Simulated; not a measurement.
Theory: DFT PBE, scalar-relativistic, plane waves, PAW. All cells share a 420 eV cutoff and Γ-centred k meshes spaced at most about 0.3 Å⁻¹ (about 0.25 or finer for metals, 2π included). No spin polarisation.

All energies are static (0 K, no zero-point motion).

Problem. Order these relaxed structures of Ta5AlB2 by energy, lowest first, with the energy over the lowest of them.
1.

```xyz
8
Lattice="3.8193 0.0000 0.0000 0.0000 3.8193 0.0000 0.0000 0.0000 8.2058" Properties=species:S:1:pos:R:3 pbc="T T T"
Ta    0.0000    1.9097    1.9504
Ta    1.9097    0.0000    1.9504
Ta    0.0000    1.9097    6.2553
Ta    1.9097    0.0000    6.2553
Ta    1.9097    1.9097    4.1029
Al    1.9097    1.9097    0.0000
B     0.0000    0.0000    4.1029
B     0.0000    0.0000    0.0000
```

2.

```xyz
8
Lattice="-2.1685 2.1685 6.2783 2.1685 -2.1685 6.2783 2.1685 2.1685 -6.2783" Properties=species:S:1:pos:R:3 pbc="T T T"
Ta    0.0000    2.1685    1.8454
Ta    0.0000    2.1685    4.4328
Ta    2.1685    0.0000    4.4328
Ta    2.1685    0.0000    1.8454
Ta    0.0000    0.0000    0.0000
Al    0.0000    0.0000    6.2783
B     0.0000    0.0000    2.9866
B     0.0000    0.0000    9.5699
```

3.

```xyz
8
Lattice="3.1468 0.0000 0.0000 -1.5734 2.7252 0.0000 0.0000 0.0000 14.6345" Properties=species:S:1:pos:R:3 pbc="T T T"
Ta    1.5734    0.9084    4.8865
Ta    0.0000    1.8168    2.3253
Ta    1.5734    0.9084   12.3092
Ta    0.0000    1.8168    9.7480
Ta    0.0000    0.0000    7.3172
Al    0.0000    0.0000    0.0000
B     0.0000    0.0000    3.5803
B     0.0000    0.0000   11.0542
```

4.

```xyz
8
Lattice="5.8068 0.0000 0.0000 0.0000 5.8068 0.0000 0.0000 0.0000 3.5342" Properties=species:S:1:pos:R:3 pbc="T T T"
Ta    1.4762    1.4762    1.7671
Ta    4.3307    4.3307    1.7671
Ta    4.3307    1.4762    1.7671
Ta    1.4762    4.3307    1.7671
Ta    0.0000    0.0000    0.0000
Al    2.9034    2.9034    0.0000
B     2.9034    0.0000    0.0000
B     0.0000    2.9034    0.0000
```

Solution. 3 (0 meV/atom), 2 (203 meV/atom), 4 (479 meV/atom), 1 (497 meV/atom). Forms: cell 3 P-3m1; cell 2 I4/mmm; cell 4 P4/mmm; cell 1 P4/mmm. All come from invented guesses. The lowest form computed isn't among them: it has space group I4/mcm (No. 140), 14.6 Å³/atom and lies 254 meV/atom below the best shown.

The k mesh leaves some 4 meV/atom of noise in the energy of each metallic cell. Spin–orbit coupling, which can matter for Ta, is left out. Cells relaxed within their symmetry can be saddle points. Some candidate types were left out of the draw beforehand, so a known form may be missing.
